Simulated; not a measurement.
# Structure optimisation: iridium, simple cubic

Theory: DFT, PBEsol, plane waves (420 eV) with PAW, scalar-relativistic. The PAW files were generated under PBE, with cores re-solved for the functional.

k-point mesh 13×13×13, Fermi-Dirac smearing 0.1 eV, no spin polarisation. Cell and atoms relax.

Starting structure:

```
Ir
1.0
     2.48152    0.00000    0.00000
     0.00000    2.48152    0.00000
     0.00000    0.00000    2.48152
Ir
1
Cartesian
  0.0000 0.0000 0.0000
```

The pressure at the start is 23.9 GPa. By how much does the volume change?

From 15.28 to 16.44 Å³ per atom, 7.6 %. The final cell has a = 2.543 Å.

How much energy does the relaxation gain?

80.2 meV per atom.

Path of the relaxation (the plane waves are chosen anew near the end, which can shift the energy a little):

| step | E − E(final) (meV/atom) | V (Å³/atom) | P (GPa) | max force (eV/Å) |
| --- | --- | --- | --- | --- |
| 0 | 80.19 | 15.281 | 23.91 | 0.000 |
| 1 | 71.24 | 17.687 | -16.82 | 0.000 |
| 2 | 1.86 | 16.608 | -2.76 | 0.000 |
| 3 | 0.32 | 16.442 | -0.08 | 0.000 |
| 4 | 0.31 | 16.437 | 0.00 | 0.000 |
| 5 | 0.00 | 16.437 | -0.03 | 0.000 |

The PBEsol relaxation behind this took 3.3 s (wall time) on 2 threads (processor not recorded). The program was a development build.
